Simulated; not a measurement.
The calculation used an electronic-structure code, DFT PBE, scalar-relativistic, plane waves, PAW. All cells share a 420 eV cutoff and Γ-centred k meshes spaced at most about 0.3 Å⁻¹ (about 0.25 or finer for metals, 2π included). Collinear spin in cells that started with moments and kept them past the coarse steps, no spin elsewhere.

Temperature and zero-point effects are left out. All come from trial cells, and lower structures may exist.

Task: Which of these relaxed structures of TiSi₃N₄ is the lowest in energy?
A.

```xyz
8
Lattice="4.7092 0.0000 0.0000 0.0000 2.9117 0.0000 -1.1683 0.0000 6.4358" Properties=species:S:1:pos:R:3 pbc="T T T"
Ti    4.3328    0.0000    0.3550
Si    3.9134    1.4558    3.7661
Si    1.0277    1.4558    6.2863
Si    1.5763    0.0000    2.6677
N     2.2344    1.4558    3.3203
N     1.7822    0.0000    0.9524
N    -0.1567    0.0000    2.9474
N    -0.5464    1.4558    5.4481
```

B.

```xyz
8
Lattice="2.9637 0.0000 0.0000 0.0000 2.9637 0.0000 0.0000 0.0000 8.4370" Properties=species:S:1:pos:R:3 pbc="T T T"
Ti    0.0000    0.0000    4.2185
Si    0.0000    0.0000    0.0000
Si    1.4819    1.4819    2.1746
Si    1.4819    1.4819    6.2624
N     0.0000    0.0000    1.9747
N     1.4819    1.4819    4.2185
N     0.0000    0.0000    6.4623
N     1.4819    1.4819    0.0000
```

C.

```xyz
8
Lattice="4.2273 0.0000 0.0000 0.0000 4.2273 0.0000 0.0000 0.0000 4.2273" Properties=species:S:1:pos:R:3 pbc="T T T"
Ti    2.1136    2.1136    2.1136
Si    2.1136    0.0000    0.0000
Si    0.0000    0.0000    2.1136
Si    0.0000    2.1136    0.0000
N     0.0000    2.1136    2.1136
N     2.1136    2.1136    0.0000
N     0.0000    0.0000    0.0000
N     2.1136    0.0000    2.1136
```

Result: A. It has space group Pm (No. 6); the next, B, with Ti and Si ordered on rock salt sites, space group P4/mmm (No. 123), lies 0.70 eV/atom higher. Counting N atoms around Si and Ti (those within 1.25 times the shortest such distance or 1.15 times the sum of covalent radii; a plus sign parts nearer from farther groups; a slash parts the counts of unlike sites), the lowest has Ti 3+2, Si 3/4 and the next has Ti 6, Si 6.

Cells relaxed within their symmetry can be saddle points. Some types were kept out of the candidates beforehand, so the set may lack a known form.

Timing: 3 of the runs behind this (PBE cell relaxation; inputs of 8 atoms) took 1.7 to 6.9 min of wall time each, on one thread of Arm Neoverse V2. Launch command: `dft run input.yaml --threads 1 --pin off --max-ram 2560MiB --backend cpu --events-out ev --progress --plain --runs-dir out`. The hosts were shared, so the times are rough. The program was a development build.
